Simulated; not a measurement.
# What DFT gives for La$_{2}$Mg$_{3}$Tl$_{3}$

```
La Mg Tl
1.0
     7.77308   -0.01842   -0.01723
    -3.90249    6.73515    0.00970
    -0.01054    0.00076    4.75064
La Mg Tl
2 3 3
Direct
  0.42253 0.00045 0.00689
  0.00540 0.43116 0.01559
  0.75182 0.99851 0.50479
  0.24448 0.25187 0.48367
  0.99802 0.75573 0.49267
  0.01156 0.01735 0.00191
  0.65848 0.33265 0.49931
  0.33027 0.67102 0.49422
```

Method: a composed functional ({exchange: rpbe, correlation: lda}), no spin polarisation; PAW, plane waves to 420 eV, 3×3×4 (shifted by 0.5, 0, 0.5 steps) mesh, fermi-dirac occupations (width 0.0144 eV), atoms fixed.

Give the Bader charges.

Bader charges in e: La +1.13, Mg +1.06 to +1.16, Tl -2.29 to -1.58. In the mean La gives up most and Tl takes most.

What does the stress say?

The pressure is 5.2 GPa (compression positive), so with the atoms held at these fractions the cell would first expand. The principal stresses 4.8, 5.1, 5.9 GPa differ, so its shape would change too.

Which atom feels the largest force, and which way?

The largest is on Tl6: 0.78 eV/Å, components (-0.34, -0.67, -0.21). It makes 144° with the line to a nearest neighbour, Mg4 at 2.92 Å, pointing away from it.

What do density and ELF say about some of the short contacts?

Mg–Tl at 2.92 Å: least valence density 0.15 e/Å³ and ELF 0.18 there. La–Tl at 3.20 Å: least valence density 0.19 e/Å³ and ELF 0.21 there. Mg–Mg at 3.30 Å: least valence density 0.08 e/Å³ and ELF 0.48 there. Both are smooth PAW fields, read partly inside the augmentation spheres.

Metal or insulator?

It is a metal, with about 7.8 states/eV a cell as the mean within 0.25 eV of the Fermi level, mostly Tl p (48 %) and La d (36 %).

Origin: a cell with a point defect, so it need not be a known compound. Caveats: the k mesh is coarse if the cell is a metal; forces of this functional can be a tenth off on these datasets; f levels without a U or exact exchange are poorly placed.

Timing: the run behind this (8 atoms in its input) took 2 min (wall time) on one thread (processor not recorded). The program was a development build.
